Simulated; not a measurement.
# Relaxing rubidium (diamond)

The calculation used DFT, PBEsol, plane waves (420 eV) with PAW, scalar-relativistic. The PAW files were generated under PBE, with cores re-solved for the functional.

k-point mesh 6×6×6, Fermi-Dirac smearing 0.1 eV, no spin polarisation. Cell and atoms relax.

Starting structure:

```xyz
2
Lattice="0.0000 4.8992 4.8992 4.8992 0.0000 4.8992 4.8992 4.8992 0.0000" Properties=species:S:1:pos:R:3 pbc="T T T"
Rb    1.2248    1.2248    1.2248
Rb    8.5736    8.5736    8.5736
```

Question: The pressure at the start is 0.1 GPa. By how much does the volume change?

Answer: From 117.59 to 130.63 Å³ per atom, 11.1 %. The final cell has a = 10.148 Å.

Question: How much energy does the relaxation gain?

Answer: 5.2 meV per atom.

Cost: the PBEsol relaxation behind this (2 atoms in its input) took 7 s of wall time on 2 threads of Intel Xeon Platinum 8259CL (Skylake/Cascade Lake). The host was shared with other jobs. The program was a development build.
